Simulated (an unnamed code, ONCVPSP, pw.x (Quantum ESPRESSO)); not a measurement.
# pw.x on fcc Mo: one setting changed

Potential: optimised norm-conserving Vanderbilt (ONCV), ONCVPSP 4.0.1.1 (patched build), PBE; core [Ar] 3d10, reference 4s2 4p6 4d5 5s0.75 5p0.25; waves: 4s+5s: rc 1.60 bohr, ncon 4, nbas 8, qcut 8.7 1/bohr, 2 projectors; 4p+5p: rc 2.20 bohr, ncon 4, nbas 7, qcut 7.1 1/bohr, 2 projectors; 4d: rc 1.85 bohr, ncon 3, nbas 8, qcut 7 1/bohr, 2 projectors, debl 2.8 Ha; f scattering state at 0.31 Ha: rc 2.15 bohr, ncon 5, nbas 8, qcut 5.6 1/bohr, 1 projector; local part: polynomial inside 1.10 bohr (lpopt 4, dvloc0 0 Ha); core correction: none.

The reference run (k-mesh 14³, cutoffs 70/280 Ry, Fermi–Dirac 0.01 Ry, mixing_beta 0.4, conv_thr 1e-9, no spin) gives -0.00 GPa at 16.027 Å³/atom, where all-electron LAPW gives 0.44 GPa. This run, with its own iteration cap, changes input_dft to pbee, a wrong or extreme entry chosen on purpose.

```
&control
  calculation='scf', prefix='x', pseudo_dir='./', outdir='./tmp', tstress=.true., disk_io='none'
/
&system
  ibrav=0, nat=1, ntyp=1, ecutwfc=70, ecutrho=280, nbnd=15,
  occupations='smearing', smearing='fd', degauss=0.01, input_dft='pbee'
/
&electrons
  conv_thr=1e-09, mixing_beta=0.4, electron_maxstep=70
/
ATOMIC_SPECIES
Mo 1.0 Mo.UPF
CELL_PARAMETERS angstrom
  0.00000000 2.00112437 2.00112437
  2.00112437 0.00000000 2.00112437
  2.00112437 2.00112437 0.00000000
ATOMIC_POSITIONS crystal
Mo 0.0000 0.0000 0.0000
K_POINTS automatic
14 14 14 0 0 0
```

```bash
pw.x < Mo.scf.in > Mo.scf.out
```

Q: How does the run end?

A: It converges in 9 iterations; the free energy moves by +207.88 eV/atom and the pressure by +213.31 GPa. The name is a misspelling that pw.x reads only in part, so most of exchange and correlation is missing and the result is not meaningful.

```
Exchange-correlation= PBEE
     Message from routine setup:
     using ibrav=0 with symmetry is DISCOURAGED, use correct ibrav instead
     lattice parameter (alat)  =       5.3480  a.u.
     unit-cell volume          =     108.1556 (a.u.)^3
     number of electrons       =        14.00
     number of Kohn-Sham states=           15
     kinetic-energy cutoff     =      70.0000  Ry
     charge density cutoff     =     280.0000  Ry
     scf convergence threshold =      1.0E-09
     Exchange-correlation= PBEE
     number of k points=   104  Fermi-Dirac smearing, width (Ry)=  0.0100
     iteration #  1     ecut=    70.00 Ry     beta= 0.40
     total energy              =    -121.74120208 Ry
     estimated scf accuracy    <       1.25768725 Ry
     iteration #  2     ecut=    70.00 Ry     beta= 0.40
     total energy              =    -121.82998537 Ry
     estimated scf accuracy    <       0.09347299 Ry
     iteration #  3     ecut=    70.00 Ry     beta= 0.40
     total energy              =    -121.85732394 Ry
     estimated scf accuracy    <       0.00225128 Ry
     [... 3 iterations left out ...]
     iteration #  7     ecut=    70.00 Ry     beta= 0.40
     total energy              =    -121.85793611 Ry
     estimated scf accuracy    <       0.00000007 Ry
     iteration #  8     ecut=    70.00 Ry     beta= 0.40
     total energy              =    -121.85793613 Ry
     estimated scf accuracy    <          3.2E-09 Ry
     iteration #  9     ecut=    70.00 Ry     beta= 0.40
     the Fermi energy is    35.1366 ev
!    total energy              =    -121.85793613 Ry
     estimated scf accuracy    <          6.5E-10 Ry
     smearing contrib. (-TS)   =      -0.00508125 Ry
     The total energy is F=E-TS. E is the sum of the following terms:
     one-electron contribution =     -18.33737105 Ry
     hartree contribution      =      15.43685245 Ry
     xc contribution           =      -0.13511183 Ry
     ewald contribution        =    -118.81722445 Ry
     convergence has been achieved in   9 iterations
          total   stress  (Ry/bohr**3)                   (kbar)     P=     2133.14
     Message from routine punch:
     Nothing written, as per user request (disk_io='none')
```

The run took about 45 s on one core of a shared host (Neoverse-N1, 64 threads, 124 GiB, load 57).

Quantum ESPRESSO was version 7.5.
